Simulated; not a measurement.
## B on W(100): change of the work function

Aim: the work function of W(100) at several coverages of B (hollow site), and the dipole that each adsorbate carries.

Calculated with an electronic-structure code; plane-wave DFT, PBE, built-in PAW.

## Step 1: The structure

The cell holds 5 atoms: 5 W. Its edges and angles: a = 3.160 Å, b = 3.160 Å, c = 24.320 Å, α = 90.0°, β = 90.0°, γ = 90.0°. Vacuum lies along c.

Coordinates:

```cif
data_structure
_symmetry_space_group_name_H-M 'P 1'
_symmetry_Int_Tables_number 1
_cell_length_a 3.1600
_cell_length_b 3.1600
_cell_length_c 24.3200
_cell_angle_alpha 90.000
_cell_angle_beta 90.000
_cell_angle_gamma 90.000
_cell_volume 242.85
loop_
_atom_site_label
_atom_site_type_symbol
_atom_site_fract_x
_atom_site_fract_y
_atom_site_fract_z
_atom_site_occupancy
W1 W 0.00000 0.00000 0.37007 1
W2 W 0.50000 0.50000 0.43503 1
W3 W 0.00000 0.00000 0.50000 1
W4 W 0.50000 0.50000 0.56497 1
W5 W 0.00000 0.00000 0.62993 1
```

## Step 2: The clean slab

The bare slab comes first, as the zero from which every change is counted. The two lowest layers are held at bulk places and the upper ones relax. The dipole correction removes the false field that a one-sided slab makes across the periodic vacuum, so each face gets a flat vacuum level of its own.

Contents of input.yaml:

```yaml
crystal:
  lattice:
    - [3.16, 0.0, 0.0]
    - [0.0, 3.16, 0.0]
    - [0.0, 0.0, 24.32]
  atoms:
    - { symbol: W, position: [0.0, 0.0, 0.3700657895] }
    - { symbol: W, position: [0.5, 0.5, 0.4350328947] }
    - { symbol: W, position: [0.0, 0.0, 0.5] }
    - { symbol: W, position: [0.5, 0.5, 0.5649671053] }
    - { symbol: W, position: [0.0, 0.0, 0.6299342105] }
kpoints:
  mp_grid: { grid: [12, 12, 1] }
hamiltonian:
  xc: pbe
scf:
  occupations: { method: fermi_dirac, width: 0.1 }
  convergence: { dr2_threshold: 1.0e-08 }
efield:
  axis: 3
  dipole_correction: true
  ramp_position: 0.97
  ramp_width: 0.06
relax:
  f_tol: 0.02
  max_steps: 60
  constraints: [{ sites: [0, 1] }]
output:
  write_potential: true
  write_density: true
  volumetric_format: npy
```

Run with:

```console
$ dft run input.yaml --threads 4 --pin off --max-ram 16384MiB --backend cpu --events-out ev --progress --plain --runs-dir out
```

Numbers of over 12 decimals in the logs are rounded to 6 here.

Log:

```text
Engine: dft, aarch64-unknown-linux-gnu
Pseudopotentials: kind: paw
Pseudopotential: W, paw, valence charge 14, recommended cutoff 420 eV (normal), W.paw
Functional definition: PBE
  parameter kappa = 0.804
  parameter beta = 0.066725
  exchange = pbe_x(kappa = kappa, mu = beta*pi^2/3)
  correlation = pbe_c(beta = beta)
Crystal: 5 atoms, lattice volume = 242.850 Å³
Basis set: ecut = 420 eV, 4785 PW (Γ), exchange–correlation on 48×48×360 points (8 copies of the dense FFT grid, shifted against one another)
Bands: 42, of which v1, the nominal top of the filled ones, is band 35 counted from 1 (34 counted from 0)
Symmetry: 8 space group operations
k-points: 28 of 144
Non-local potential: W, projectors of the file, l = 0: 3, l = 1: 2, l = 2: 2, l = 3: 1
PAW form: soft (Blöchl's): semilocal exchange-correlation on the pseudo side does not see the compensation charge
PAW one-centre angular grid: W, 590 points (default); XC on 64 Gauss nodes
Initial density: superposition of atomic densities (neutral atoms: chi_scale 0, normalization atom), corrected by the library's trained network
Initial wavefunctions: pseudopotential atomic-orbital guess
Functional: x = pbe(κ = 0.804, μ = 0.219515), c = pbe(β = 0.066725)
SCF iter   1: F=—  HF=-51918.951096 eV  |F-HF|=—  |Δ(HF+E_count)|=         —  Δρ=5.95e-3  dr2=2.55e-1  ethr=1.77e-3  p=0.000 e·Å  D=6.81e-15 V/Å  ΔV_dip=-0.00 eV  dr2_dipole=1.36e-7  V_vac-E_F(+/−)=4.35/4.35 eV  ⟨swp⟩=8.6  Hψ=5700  notcnv=0
efield: sawtooth ramp at fractional position 0.9700 (set: `efield.ramp_position`, or a place that a band, a saddle search or an elastic batch's reference lends), width 0.0600; the density the first Hamiltonian is built on has a dipole p = 0.000 e·Å; the dipole correction subtracts the counter field D = 6.81e-15 V/Å, which shifts the + side's vacuum level by -0.00 eV against the − side's; the planar-averaged density in the ramp window peaks in size at 1.3e-5 e/Å³
preconditioner: auto → LDOS  [metal: Δε(μ)=0.012 eV  Ē_g=4.218 eV  σ=0.100 eV  W_gap=0.03  n_scr=44 (ndim 8)  ℏωp=13.1 eV  f_vac=0.578  D(μ)=6.08/eV (n_scr^D=36)  β→1.0]
SCF iter   2: F=—  HF=-51918.934199 eV  |F-HF|=—  |Δ(HF+E_count)|=   1.69e-2  Δρ=4.40e-3  dr2=1.09e-1  ethr=3.64e-4  p=0.000 e·Å  D=4.17e-6 V/Å  ΔV_dip=-0.00 eV  dr2_dipole=3.08e-7  V_vac-E_F(+/−)=4.26/4.26 eV  ⟨swp⟩=2.3  Hψ=2028  notcnv=0
SCF iter   3: F=—  HF=-51918.923002 eV  |F-HF|=—  |Δ(HF+E_count)|=   1.12e-2  Δρ=1.09e-3  dr2=7.42e-3  ethr=1.56e-4  p=0.000 e·Å  D=2.29e-6 V/Å  ΔV_dip=-0.00 eV  dr2_dipole=1.82e-8  V_vac-E_F(+/−)=4.26/4.26 eV  ⟨swp⟩=2.0  Hψ=1782  notcnv=0
SCF iter   4: F=—  HF=-51918.923165 eV  |F-HF|=—  |Δ(HF+E_count)|=   1.63e-4  Δρ=3.17e-4  dr2=3.30e-4  ethr=1.06e-5  p=0.000 e·Å  D=1.72e-6 V/Å  ΔV_dip=-0.00 eV  dr2_dipole=1.10e-9  V_vac-E_F(+/−)=4.24/4.24 eV  ⟨swp⟩=2.3  Hψ=1596  notcnv=0
SCF iter   5: F=—  HF=-51918.923261 eV  |F-HF|=—  |Δ(HF+E_count)|=   9.64e-5  Δρ=1.24e-4  dr2=3.15e-5  ethr=4.72e-7  p=0.000 e·Å  D=1.00e-6 V/Å  ΔV_dip=-0.00 eV  dr2_dipole=1.38e-10  V_vac-E_F(+/−)=4.23/4.23 eV  ⟨swp⟩=3.1  Hψ=2006  notcnv=0
SCF iter   6: F=—  HF=-51918.923293 eV  |F-HF|=—  |Δ(HF+E_count)|=   3.16e-5  Δρ=4.17e-5  dr2=4.78e-6  ethr=4.50e-8  p=0.000 e·Å  D=1.96e-7 V/Å  ΔV_dip=-0.00 eV  dr2_dipole=5.97e-16  V_vac-E_F(+/−)=4.23/4.23 eV  ⟨swp⟩=2.6  Hψ=2033  notcnv=0
SCF iter   7: F=—  HF=-51918.923579 eV  |F-HF|=—  |Δ(HF+E_count)|=   2.87e-4  Δρ=1.09e-5  dr2=2.41e-7  ethr=6.83e-9  p=0.000 e·Å  D=5.72e-8 V/Å  ΔV_dip=-0.00 eV  dr2_dipole=9.73e-12  V_vac-E_F(+/−)=4.23/4.23 eV  ⟨swp⟩=3.0  Hψ=2273  notcnv=0
SCF iter   8: F=—  HF=-51918.923580 eV  |F-HF|=—  |Δ(HF+E_count)|=   8.23e-7  Δρ=2.94e-6  dr2=3.54e-8  ethr=3.44e-10  p=-0.000 e·Å  D=-2.19e-9 V/Å  ΔV_dip=0.00 eV  dr2_dipole=1.09e-13  V_vac-E_F(+/−)=4.23/4.23 eV  ⟨swp⟩=3.1  Hψ=2343  notcnv=0
SCF iter   9: F=-51918.923580 eV  HF=-51918.923580 eV  |F-HF|=8.37e-9  |Δ(HF+E_count)|=   5.98e-8  Δρ=8.67e-7  dr2=5.35e-9  ethr=1.43e-11  p=-0.000 e·Å  D=-1.94e-8 V/Å  ΔV_dip=0.00 eV  dr2_dipole=1.47e-12  V_vac-E_F(+/−)=4.23/4.23 eV  ⟨swp⟩=11.4  Hψ=8999  notcnv=0
SCF 1 converged in 9 iterations: F = -51918.923580 eV  dr2 = 5.35e-9
  greatest PAW one-centre occupation: 1.000 electrons in one spin orbital (limit 2), on the W atom at site 0 (counted from 0), in its partial waves of l = 0
relax step   1: F+E_penalty+E_count = -51918.92358024 eV  Δ(F+E_penalty+E_count) = +0.000e0 eV  max|allowed force component| = 1.592e0 eV/Å  Δτ_max = 0.0000 Å  (9 SCF iters, accepted)
Initial density: handed on by an earlier stage of this run
Initial wavefunctions: those handed on with the density
SCF iter   1: F=—  HF=-51918.860680 eV  |F-HF|=—  |Δ(HF+E_count)|=         —  Δρ=1.54e-2  dr2=6.16e0  ethr=3.10e-3  p=-0.000 e·Å  D=-1.58e-7 V/Å  ΔV_dip=0.00 eV  dr2_dipole=1.87e0  V_vac-E_F(+/−)=4.30/4.30 eV  ⟨swp⟩=6.5  Hψ=3751  notcnv=0
efield: sawtooth ramp at fractional position 0.9700 (set: `efield.ramp_position`, or a place that a band, a saddle search or an elastic batch's reference lends), width 0.0600; the density the first Hamiltonian is built on has a dipole p = -0.000 e·Å; the dipole correction subtracts the counter field D = -1.58e-7 V/Å, which shifts the + side's vacuum level by +0.00 eV against the − side's; the planar-averaged density in the ramp window peaks in size at 1.5e-6 e/Å³
preconditioner: auto → LDOS  [metal: Δε(μ)=0.006 eV  Ē_g=4.379 eV  σ=0.100 eV  W_gap=0.01  n_scr=44 (ndim 8)  ℏωp=13.1 eV  f_vac=0.587  D(μ)=5.24/eV (n_scr^D=14)  β→1.0]
SCF iter   2: F=—  HF=-51918.713984 eV  |F-HF|=—  |Δ(HF+E_count)|=   1.47e-1  Δρ=5.16e-3  dr2=4.47e-1  ethr=3.10e-3  p=0.010 e·Å  D=7.11e-3 V/Å  ΔV_dip=-0.17 eV  dr2_dipole=4.53e-2  V_vac-E_F(+/−)=4.02/4.20 eV  ⟨swp⟩=2.5  Hψ=1825  notcnv=0
SCF iter   3: F=—  HF=-51918.691290 eV  |F-HF|=—  |Δ(HF+E_count)|=   2.27e-2  Δρ=2.17e-3  dr2=7.74e-2  ethr=6.38e-4  p=0.001 e·Å  D=9.34e-4 V/Å  ΔV_dip=-0.02 eV  dr2_dipole=4.37e-3  V_vac-E_F(+/−)=4.21/4.23 eV  ⟨swp⟩=2.5  Hψ=1825  notcnv=0
SCF iter   4: F=—  HF=-51918.684666 eV  |F-HF|=—  |Δ(HF+E_count)|=   6.62e-3  Δρ=4.62e-4  dr2=2.96e-3  ethr=1.11e-4  p=0.004 e·Å  D=2.87e-3 V/Å  ΔV_dip=-0.07 eV  dr2_dipole=7.96e-4  V_vac-E_F(+/−)=4.16/4.23 eV  ⟨swp⟩=2.2  Hψ=1741  notcnv=0
SCF iter   5: F=—  HF=-51918.684365 eV  |F-HF|=—  |Δ(HF+E_count)|=   3.01e-4  Δρ=1.49e-4  dr2=1.60e-4  ethr=4.23e-6  p=0.004 e·Å  D=3.15e-3 V/Å  ΔV_dip=-0.08 eV  dr2_dipole=3.00e-6  V_vac-E_F(+/−)=4.15/4.23 eV  ⟨swp⟩=2.4  Hψ=1933  notcnv=0
[...]
SCF iter   6: F=—  HF=-51919.034438 eV  |F-HF|=—  |Δ(HF+E_count)|=   2.45e-6  Δρ=3.86e-5  dr2=9.60e-6  ethr=8.13e-8  p=0.007 e·Å  D=5.01e-3 V/Å  ΔV_dip=-0.12 eV  dr2_dipole=2.38e-6  V_vac-E_F(+/−)=4.13/4.25 eV  ⟨swp⟩=2.0  Hψ=1754  notcnv=0
SCF iter   7: F=—  HF=-51919.034732 eV  |F-HF|=—  |Δ(HF+E_count)|=   2.94e-4  Δρ=1.68e-5  dr2=1.14e-6  ethr=1.37e-8  p=0.006 e·Å  D=4.83e-3 V/Å  ΔV_dip=-0.12 eV  dr2_dipole=2.79e-7  V_vac-E_F(+/−)=4.13/4.25 eV  ⟨swp⟩=2.3  Hψ=1674  notcnv=0
SCF iter   8: F=—  HF=-51919.034732 eV  |F-HF|=—  |Δ(HF+E_count)|=   3.20e-7  Δρ=6.21e-6  dr2=1.03e-7  ethr=1.62e-9  p=0.006 e·Å  D=4.79e-3 V/Å  ΔV_dip=-0.12 eV  dr2_dipole=1.66e-10  V_vac-E_F(+/−)=4.13/4.25 eV  ⟨swp⟩=2.5  Hψ=1992  notcnv=0
SCF iter   9: F=—  HF=-51919.034733 eV  |F-HF|=—  |Δ(HF+E_count)|=   1.32e-7  Δρ=2.55e-6  dr2=3.68e-8  ethr=1.43e-11  p=0.006 e·Å  D=4.77e-3 V/Å  ΔV_dip=-0.12 eV  dr2_dipole=6.24e-10  V_vac-E_F(+/−)=4.13/4.25 eV  ⟨swp⟩=12.2  Hψ=9836  notcnv=0
SCF iter  10: F=-51919.034733 eV  HF=-51919.034733 eV  |F-HF|=8.15e-9  |Δ(HF+E_count)|=   8.21e-9  Δρ=7.82e-7  dr2=2.91e-9  ethr=1.43e-11  p=0.006 e·Å  D=4.77e-3 V/Å  ΔV_dip=-0.12 eV  dr2_dipole=2.47e-11  V_vac-E_F(+/−)=4.13/4.25 eV  ⟨swp⟩=9.2  Hψ=8766  notcnv=0
SCF 3 converged in 10 iterations: F = -51919.034733 eV  dr2 = 2.91e-9
relax step   3: F+E_penalty+E_count = -51919.03473260 eV  Δ(F+E_penalty+E_count) = -1.112e-1 eV  max|allowed force component| = 2.016e-1 eV/Å  Δτ_max = 0.0990 Å  (10 SCF iters, accepted)
SCF iter   1: F=—  HF=-51919.036582 eV  |F-HF|=—  |Δ(HF+E_count)|=         —  Δρ=7.31e-4  dr2=7.74e-3  ethr=3.62e-4  p=0.006 e·Å  D=4.77e-3 V/Å  ΔV_dip=-0.12 eV  dr2_dipole=1.41e-3  V_vac-E_F(+/−)=4.13/4.25 eV  ⟨swp⟩=1.9  Hψ=1723  notcnv=0
efield: sawtooth ramp at fractional position 0.9700 (set: `efield.ramp_position`, or a place that a band, a saddle search or an elastic batch's reference lends), width 0.0600; the density the first Hamiltonian is built on has a dipole p = 0.006 e·Å; the dipole correction subtracts the counter field D = 4.77e-3 V/Å, which shifts the + side's vacuum level by -0.12 eV against the − side's; the planar-averaged density in the ramp window peaks in size at 2.1e-6 e/Å³
preconditioner: auto → LDOS  [metal: Δε(μ)=0.017 eV  Ē_g=4.256 eV  σ=0.100 eV  W_gap=0.04  n_scr=44 (ndim 8)  ℏωp=13.1 eV  f_vac=0.581  D(μ)=6.09/eV (n_scr^D=36)  β→1.0]
SCF iter   2: F=—  HF=-51919.036463 eV  |F-HF|=—  |Δ(HF+E_count)|=   1.19e-4  Δρ=4.41e-4  dr2=2.28e-3  ethr=1.11e-5  p=0.006 e·Å  D=4.44e-3 V/Å  ΔV_dip=-0.11 eV  dr2_dipole=2.62e-5  V_vac-E_F(+/−)=4.14/4.25 eV  ⟨swp⟩=2.0  Hψ=1771  notcnv=0
SCF iter   3: F=—  HF=-51919.036284 eV  |F-HF|=—  |Δ(HF+E_count)|=   1.79e-4  Δρ=1.27e-4  dr2=1.73e-4  ethr=3.26e-6  p=0.006 e·Å  D=4.65e-3 V/Å  ΔV_dip=-0.11 eV  dr2_dipole=2.42e-8  V_vac-E_F(+/−)=4.14/4.25 eV  ⟨swp⟩=2.1  Hψ=1634  notcnv=0
SCF iter   4: F=—  HF=-51919.036259 eV  |F-HF|=—  |Δ(HF+E_count)|=   2.49e-5  Δρ=2.81e-5  dr2=2.75e-6  ethr=2.47e-7  p=0.006 e·Å  D=4.59e-3 V/Å  ΔV_dip=-0.11 eV  dr2_dipole=2.07e-8  V_vac-E_F(+/−)=4.14/4.25 eV  ⟨swp⟩=3.1  Hψ=1945  notcnv=0
SCF iter   5: F=—  HF=-51919.036537 eV  |F-HF|=—  |Δ(HF+E_count)|=   2.78e-4  Δρ=1.20e-5  dr2=5.50e-7  ethr=3.93e-9  p=0.006 e·Å  D=4.56e-3 V/Å  ΔV_dip=-0.11 eV  dr2_dipole=7.15e-9  V_vac-E_F(+/−)=4.14/4.25 eV  ⟨swp⟩=2.9  Hψ=2276  notcnv=0
SCF iter   6: F=—  HF=-51919.036538 eV  |F-HF|=—  |Δ(HF+E_count)|=   4.48e-7  Δρ=5.04e-6  dr2=1.34e-7  ethr=7.85e-10  p=0.006 e·Å  D=4.56e-3 V/Å  ΔV_dip=-0.11 eV  dr2_dipole=2.24e-9  V_vac-E_F(+/−)=4.14/4.25 eV  ⟨swp⟩=2.3  Hψ=1805  notcnv=0
SCF iter   7: F=—  HF=-51919.036538 eV  |F-HF|=—  |Δ(HF+E_count)|=   1.56e-7  Δρ=1.69e-6  dr2=1.86e-8  ethr=1.91e-10  p=0.006 e·Å  D=4.56e-3 V/Å  ΔV_dip=-0.11 eV  dr2_dipole=2.72e-10  V_vac-E_F(+/−)=4.14/4.25 eV  ⟨swp⟩=2.4  Hψ=1669  notcnv=0
SCF iter   8: F=-51919.036538 eV  HF=-51919.036538 eV  |F-HF|=9.17e-10  |Δ(HF+E_count)|=   2.06e-8  Δρ=2.85e-7  dr2=4.76e-10  ethr=1.43e-11  p=0.006 e·Å  D=4.56e-3 V/Å  ΔV_dip=-0.11 eV  dr2_dipole=4.89e-11  V_vac-E_F(+/−)=4.14/4.25 eV  ⟨swp⟩=11.2  Hψ=8810  notcnv=0
SCF 4 converged in 8 iterations: F = -51919.036538 eV  dr2 = 4.76e-10
relax step   4: F+E_penalty+E_count = -51919.03653794 eV  Δ(F+E_penalty+E_count) = -1.805e-3 eV  max|allowed force component| = 1.013e-2 eV/Å  Δτ_max = 0.0132 Å  (8 SCF iters, accepted)
NSCF: frozen V_eff on 28 k-points
the band table was solved once a step of the walk had ended and its energy, with any forces and stress, was formed, with the checks that follow a solve (5706 applications of the Hamiltonian). They found nothing against the state; the energy, forces and stress were not computed again (output.eigenvalues in the input reference)
WARN: The output density's exchange-correlation potential varies sharply where the density is thin. Do not read a vacuum level from v_tot or v_xc, or from such a field of the output density. On a cell that repeats whose density bears no net charge and no dipole along the vacuum's axis use v_es (v_loc + v_h of the components); under efield.dipole_correction with no amplitude use v_es + v_field, which holds any externa [...]
SCF converged after 8 iterations
Free energy (F): -51919.036538 eV
Harris-Foulkes:  -51919.036538 eV  (|F-HF|=9.17e-10)
Internal energy: -51918.841452 eV  (E = F + TS)
E sigma→0 (E₀):  -51918.938995 eV
Entropy (-TS):   -0.195086 eV (-39.017 meV/atom)
Fermi energy:    4.625999 eV
Dipole field:    D = 0.004553 V/Å  (p = 0.006111 e·Å, saw-weighted, corrected)
Work function:   Φ+ = 4.1402 eV   Φ− = 4.2509 eV
Levels:          The Fermi level and band energies are counted from a zero that moves with the ramp; work functions are not
--- Per-component energies (eV) ---
  E_band       = -1645.874117
  E_kinetic    = 2239.392053
  E_local      = -86026.431704  (includes V_loc(G=0)·N_el)
  E_nonlocal   = 8.030762
  E_hartree    = 41971.393780
  E_xc         = -1327.462600
  E_vxc        = -1184.410986  (∫ρ·V_xc dr)
  E_paw        = -42812.968297  (= ΣΔE_a)
  E_vpaw       = -625.239658  (= ΣTr[D̂ρ^β])
  E_aug_tail   = -0.000292  (compensation charges beyond the density's cutoff)
  E_efield     = 0.000014  (sawtooth field / dipole correction)
  E_vefield    = 0.001484  (∫n·V_field dr)
  E_ewald      = 34029.204834
  E_smearing   = -0.195086  (= −TS)
  E_closure    = -0.000000  (closes the sum)
  Σ components = -51919.036538   (vs F -51919.036538, Δ=0.00e0)
--- Forces (eV/Å), atoms counted from 1 ---
  atom   1  W      0.00000000    -0.00000000     1.17619827
  atom   2  W     -0.00000000     0.00000000    -1.16365842
  atom   3  W      0.00000000     0.00000000     0.00643896
  atom   4  W     -0.00000000     0.00000000    -0.00883341
  atom   5  W     -0.00000000     0.00000000    -0.01013391
  max |Σ_I F_I| component: 1.15e-5 eV/Å
--- Band table (eV; the first three rows and the last of 28) ---
  k-point 0: bands = [... 31 lower, 3.9668, 3.9668, 4.2629, 4.3964, 4.5526, 4.7209, 4.7256, 4.7256, ... 3 higher]
  k-point 1: bands = [... 31 lower, 3.9951, 4.0760, 4.0848, 4.3099, 4.4402, 4.6657, 5.2346, 5.2855, ... 3 higher]
  k-point 2: bands = [... 31 lower, 3.8308, 3.8974, 3.9275, 4.0569, 4.7980, 5.0730, 5.4757, 5.6383, ... 3 higher]
  k-point 27: bands = [... 31 lower, 3.6812, 3.6812, 6.3929, 6.3929, 6.4506, 6.5904, 7.0051, 7.0051, ... 3 higher]
--- Relaxed structure (4 steps of the walk, 3 accepted, 0 SCFs on fresh bases) ---
  F+E_penalty+E_count = -51919.03653794 eV   max|allowed force component| = 1.013e-2 eV/Å
  atoms:
    - { symbol: W, position: [0.0, 0.0, 0.3700657895] }
    - { symbol: W, position: [0.500000, 0.500000, 0.435033] }
    - { symbol: W, position: [0, 0, 0.499966] }
    - { symbol: W, position: [0.500000, 0.500000, 0.567590] }
    - { symbol: W, position: [-5.274927382685451e-18, 0, 0.626407] }
```

Run time: 25 s. Hardware: 4 threads of Arm Neoverse V2, shared host; peak memory 0.62 GiB; 97 s of CPU time.

The steps of the relaxation:

```tsv
step	energy less that of the first step (eV)	largest force component (eV/Å)
1	0.0000	1.5923
2	0.2389	2.9711
3	-0.1112	0.2016
4	-0.1130	0.0101
```

Relaxation step 2 was tried and not accepted.

Forces are held to the 8 operations that the run works with; a distortion that breaks them can't arise in this run.

The atoms that moved most (Å):

```tsv
atom	dx	dy	dz	length
W5	0.000	0.000	-0.086	0.086
W4	0.000	0.000	0.064	0.064
```

This step gave:

| Property | Result |
| --- | --- |
| energy at zero smearing | -51918.9390 eV |
| work function, upper face | 4.140 eV |
| work function, lower face | 4.251 eV |
| dipole along the normal | 0.006111 e·Å |
| step between the vacuum levels | -0.1107 eV |

Running mean over 1.58 Å of the planar mean; the ramp of the sawtooth is left out. The electron's electrostatic potential energy less the Fermi level by z:

z (Å), electron's electrostatic potential energy less the Fermi level (eV) and a bar from the least value:
```
        3        4.3 ##############################
        4        4.3 ##############################
        5        4.2 ##############################
        6        4.2 ##############################
        7        3.4 #############################
        8       -2.6 ##################
        9      -11.3 ####
       10      -12.4 ##
       11      -12.6 #
       12      -12.6 #
       13      -12.0 ##
       14      -13.4 
       15      -13.0 #
       16       -5.2 ##############
       17        2.8 ###########################
       18        4.0 ##############################
       19        4.1 ##############################
       20        4.1 ##############################
       21        4.1 ##############################
```

The relaxation took 4 steps and lowered the energy by 0.11 eV; the largest force on the free atoms ends at 0.010 eV/Å.

The work function of the upper face is 4.14 eV.

[end of part 1 of 4]

[Logs are printed without paths, hosts, clocks, repeated set-up lines and the standing remarks that a program may print on its own settings, such as how far it seeks lower states.]

[Hosts, paths, dates, database ids (printed as entryN), source tags and the programs' standing remarks are cut or masked in the printed files.]

[Maps of the electrostatic potential energy from the program leave out the sawtooth potential of an applied field or a dipole correction, so their vacuum need not be flat; planar profiles and work functions include it.]
